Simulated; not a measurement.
Method: DFT PBE, scalar-relativistic, plane waves, PAW. Cutoff 420 eV, Γ-centred meshes of about 0.25 Å⁻¹ or finer for metals and 0.3 Å⁻¹ for insulators (2π included), Gaussian smearing. No spin polarisation.

Temperature and zero-point effects are left out.

Two forms of SnBi4Te were relaxed alike.

A.

```
CELL_PARAMETERS angstrom
4.60988 0.00000 0.00000
0.00000 4.60988 0.00000
0.00000 0.00000 9.67780
ATOMIC_POSITIONS crystal
Sn 0.00000 0.00000 0.00000
Bi 0.50000 0.50000 0.66933
Bi 0.50000 0.50000 0.33067
Bi 0.00000 0.00000 0.67318
Bi 0.00000 0.00000 0.32682
Te 0.50000 0.50000 0.00000
```

B.

```
CELL_PARAMETERS angstrom
4.53899 0.00000 0.00000
-2.26949 3.93088 0.00000
0.00000 0.00000 12.11184
ATOMIC_POSITIONS crystal
Sn 0.33333 0.66667 0.43020
Bi 0.00000 0.00000 0.76516
Bi 0.33333 0.66667 0.90101
Bi 0.66667 0.33333 0.10553
Bi 0.00000 0.00000 0.24135
Te 0.66667 0.33333 0.55674
```

**Question.** Which placement of the atoms is lower in energy, and by how much?

**Answer.** B is lower, by 44 meV/atom. The two share one framework of sites and differ in which element sits where. A has space group P4/mmm (No. 123), 34.3 Å³/atom and no gap on its mesh; B has space group P3m1 (No. 156), 36.0 Å³/atom and no gap. Counting Bi or Sn atoms around Te (for each partner element, those within 1.25 times its shortest distance or 1.15 times the sum of covalent radii, where it is the nearest in units of that sum or under 1.3; a plus sign parts groups by distance over the sum of covalent radii), A has Te 6 and B has Te 3+3. The lower one is the more open, so pressure narrows the difference. In A, Sn has 2 Bi at 3.16 Å and 4 Te at 3.26 Å; around Bi on its first site lie 1 Te at 3.20 Å and 5 Bi at 3.26–3.28 Å; around Te lie 2 Bi at 3.20 Å and 4 Sn at 3.26 Å; 1 more site not described. In B, around Sn lie 3 Te at 3.04 Å and 3 Bi at 3.48 Å; around Bi on its first site lie 3 Bi at 3.09 Å and 3 Te at 3.64 Å; Te has 3 Sn at 3.04 Å and 3 Bi at 3.64 Å; 3 more sites not described. Both come from trial cells of a structure search.

These runs have no spin–orbit coupling, which can matter for Bi and Te. The zero gap of P3m1 may come from the functional, which often closes small gaps, or the cell may be a true semimetal. Cells relaxed within their symmetry can be saddle points.

Timing: of two of the runs behind this (PBE cell relaxation; inputs of 6 atoms), the shorter needed 3.9 min of wall time and the longer 9.7 min, on one thread of Intel Xeon Platinum 8259CL (Skylake/Cascade Lake). Launch command: `dft run input.yaml --threads 1 --pin off --max-ram 2560MiB --backend cpu --events-out ev --progress --plain --runs-dir out`. The hosts were shared with other jobs. The program was a development build.
